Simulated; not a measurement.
The calculation used DFT PBE, scalar-relativistic, plane waves, PAW. Cutoff 420 eV, Γ-centred meshes of about 0.25 Å⁻¹ or finer for metals and 0.3 Å⁻¹ for insulators (2π included), Gaussian smearing. No spin polarisation.

Relaxed forms of SnH:

Cell 1.

```
Sn H
1.0
     5.16648    0.00000    0.00000
     0.00000    3.19991    0.00000
    -0.06711    0.00000    9.00567
Sn H
4 4
Direct
  0.99878 0.00000 0.66669
  0.50030 0.00000 0.16617
  0.49971 0.00000 0.83383
  0.00122 0.00000 0.33331
  0.98604 0.50000 0.95832
  0.43817 0.50000 0.47652
  0.56183 0.50000 0.52348
  0.01396 0.50000 0.04167
```

Cell 2.

```
Sn H
1.0
     4.56637    2.63640    5.42461
    -4.56637    2.63640    5.42461
     0.00000   -5.27279    5.42461
Sn H
8 8
Cartesian
  0.0000 0.0000 13.7823
  0.0000 0.0000 2.4915
  0.7546 -3.0423 6.2520
  -3.0120 0.8676 6.2520
  2.2574 2.1746 6.2520
  -2.2574 -2.1746 10.0218
  -0.7546 3.0423 10.0218
  3.0120 -0.8676 10.0218
  0.0000 0.0000 12.0456
  0.0000 0.0000 4.2282
  1.2877 -1.4914 6.8227
  -1.9354 -0.3695 6.8227
  0.6477 1.8609 6.8227
  -0.6477 -1.8609 9.4511
  -1.2877 1.4914 9.4511
  1.9354 0.3695 9.4511
```

Problem. How do gap and energy differ between these forms?

Solution. Gaps on the mesh: 1.35 eV for cell 2, none for cell 1. Lowest in energy is cell 1; cell 2 lies 224 meV/atom higher. The widest gap doesn't belong to the lowest form. Counting H atoms around Sn (those within 1.25 times the shortest such distance or 1.15 times the sum of covalent radii; the shortest distance is added where it is long for a bond; a slash parts the counts of unlike sites): cell 1 (P2/m, 18.6 Å³/atom) has Sn 12 from 3.2 Å/6+6 from 3.0 Å and H–H pairs as short as in free H₂ molecules (shortest 0.76 Å); cell 2 (R-3, 24.5 Å³/atom) has Sn 1.

Gaps are read on each cell's k mesh and can be smaller between its points; Kohn–Sham gaps at this level usually fall short of measured ones, and a small gap can close altogether. Even the lowest cell shown lies +0.14 eV/atom against the elements' standard structures at this level. Weakly bound directions are ill-defined at this level, which has no dispersion term (R-3), and this can change margins and order among such cells. With hydrogen, zero-point motion can shift such differences by 10 meV/atom or more. Cell 1 has imaginary phonons (to 26i cm⁻¹ on its k mesh, which matters in a metal), so it may be a saddle point. A kick in its own cell came back all the same. Other cells relaxed within their symmetry can be saddle points. Some types were kept out of the candidates beforehand, so the set may lack a known form.

Wall time of the runs, where recorded: PBE cell relaxation (2 runs, 8 to 16 atoms), 5.1 to 11 min each on one thread; PBE phonon run, 9.3 min on 3 threads. They ran on Intel Xeon Platinum 8259CL (Skylake/Cascade Lake). Launch command of the longest: `dft run input.yaml --threads 1 --pin off --max-ram 2560MiB --backend cpu --events-out ev --progress --plain --runs-dir out`. The times give a sense of scale, and aren't a controlled comparison. The hosts were shared with other jobs. The program was a development build.
